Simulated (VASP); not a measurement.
# PbTe: energy along a vibration (SMASS = -2)

PbTe, P4mm (no. 99), 2 atoms in the cell. PBE, energy along a line of displacements; PAW potentials Pb, Te (PBE set).

Space group without the displacement: Pm-3m (no. 221); Mode: optical mode at Gamma along x; Step along the mode (Å): 0.01.

## Input

INCAR:
```
SYSTEM = TePb
  ALGO = Normal
  EDIFF = 1E-7
  ENCUT = 300
  GGA = PE
  IBRION = 0
  ISMEAR = 0
  ISYM = 0
  IWAVPR = 11
  KPAR = 2
  LASPH = .TRUE.
  LCHARG = .FALSE.
  LREAL = .FALSE.
  LWAVE = .FALSE.
  NELMIN = 4
  NSW = 9
  POTIM = 1
  PREC = Accurate
  SIGMA = 0.03
  SMASS = -2
```

KPOINTS:
```
Automatic mesh
0
Gamma
  6 6 6
  0 0 0
```

POSCAR:
```
TePb
1.0
    4.0022870000      0.0000000000      0.0000000000
    0.0000000000      4.0022870000      0.0000000000
    0.0000000000      0.0000000000      4.0022870000
Pb Te
1 1
Direct
   -0.0038090528      0.0000000000      0.0000000000
    0.5061852330      0.5000000000      0.5000000000

    0.0038112306   0.0000000000   0.0000000000
   -0.0061887694   0.0000000000   0.0000000000
```

Commands:
```
cat potpaw_PBE.64/Pb/POTCAR potpaw_PBE.64/Te/POTCAR > POTCAR
mpirun -np 2 vasp_std > vasp.out
```

## Result

- Harmonic frequency (THz, negative if unstable): -1.83
- Force constant (eV/Å²): -1.08
- Cubic term (eV/Å³): 0.0
- Quartic term (eV/Å⁴): 9

Energy along the mode:

| Displacement (Å) | Energy (meV) |
|---|---|
| -0.040 | 0.000 |
| -0.030 | 0.363 |
| -0.020 | 0.628 |
| -0.010 | 0.789 |
| 0.000 | 0.843 |
| 0.010 | 0.789 |
| 0.020 | 0.628 |
| 0.030 | 0.363 |
| 0.040 | 0.000 |

OSZICAR:
```
N       E                     dE             d eps       ncg     rms          rms(c)
DAV:   1     0.191790994041E+02    0.19179E+02   -0.27094E+03  2016   0.545E+02
DAV:   2    -0.637475480858E+01   -0.25554E+02   -0.24819E+02  3111   0.900E+01
DAV:   3    -0.726002841481E+01   -0.88527E+00   -0.87057E+00  2277   0.192E+01
DAV:   4    -0.726959583516E+01   -0.95674E-02   -0.95656E-02  2369   0.240E+00
DAV:   5    -0.726975338802E+01   -0.15755E-03   -0.15755E-03  2199   0.278E-01    0.632E+00
DAV:   6    -0.709723737279E+01    0.17252E+00   -0.63335E-01  2097   0.303E+00    0.400E+00
DAV:   7    -0.709601500959E+01    0.12224E-02   -0.64370E-02  2262   0.132E+00    0.214E+00
DAV:   8    -0.709629321629E+01   -0.27821E-03   -0.48634E-03  2096   0.446E-01    0.309E-01
DAV:   9    -0.709633202881E+01   -0.38813E-04   -0.14053E-04  2225   0.736E-02    0.149E-01
DAV:  10    -0.709633963996E+01   -0.76112E-05   -0.33638E-05  2094   0.419E-02    0.353E-02
DAV:  11    -0.709633970875E+01   -0.68786E-07   -0.28196E-06  2144   0.104E-02    0.489E-03
DAV:  12    -0.709633952611E+01    0.18264E-06   -0.55574E-07  2150   0.522E-03    0.127E-03
[... left out ...]
      8 T=  3166. E= -.66867500E+01 F= -.70959766E+01 E0= -.70957269E+01  EK= 0.40923E+00 SP= 0.00E+00 SK= 0.00E+00
[... last step whole ...]
       N       E                     dE             d eps       ncg     rms          rms(c)
DAV:   1    -0.709628364727E+01   -0.30710E-03   -0.24465E-02  2091   0.855E-01    0.418E-02
DAV:   2    -0.709633949448E+01   -0.55847E-04   -0.58654E-04  2150   0.178E-01    0.182E-02
DAV:   3    -0.709633923448E+01    0.26001E-06   -0.64268E-06  2422   0.191E-02    0.101E-02
DAV:   4    -0.709633952600E+01   -0.29152E-06   -0.18118E-06  2164   0.865E-03    0.154E-03
DAV:   5    -0.709633955063E+01   -0.24626E-07   -0.19497E-07  1804   0.299E-03
      9 T=  3166. E= -.66871130E+01 F= -.70963396E+01 E0= -.70960898E+01  EK= 0.40923E+00 SP= 0.00E+00 SK= 0.00E+00
```

VASP 6.6.1 took 42 s on 2 cores (AMD EPYC 7R43 (Zen 3)), a shared host.
